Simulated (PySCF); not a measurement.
BH3, in a box:

```
B H
1.0
    11.00000    0.00000    0.00000
     0.00000   11.00000    0.00000
     0.00000    0.00000   11.00000
B H
1 3
Direct
  0.48800 0.51994 0.50527
  0.57603 0.55601 0.55744
  0.46163 0.41479 0.50964
  0.42634 0.58903 0.44874
```

Base run:

```yaml
Program: PySCF 2.14.0
Functional: N12
Potentials_or_basis: 6-31g* (all-electron)
k_mesh: 1 × 1 × 1
Occupations: fixed
Spin: no spin polarisation
```

Its results: gap between the frontier levels 5.93 eV.

Task: The run is repeated on the same cell with these changes: functional from N12 to LDA. What comes out?

Result: Gap between the frontier levels 5.26 eV.

Caveats: this is a molecule in a periodic box at the Γ point, so its band gap is the HOMO-LUMO gap; the basis of atomic orbitals isn't converged, which shifts pressures, moduli and gaps.

Of two timed runs behind this (inputs of 4 atoms), the shorter needed 2 s of wall time and the longer 2.4 s, on 2 threads of Intel Xeon at 2.7 GHz. The hosts were shared with other jobs.
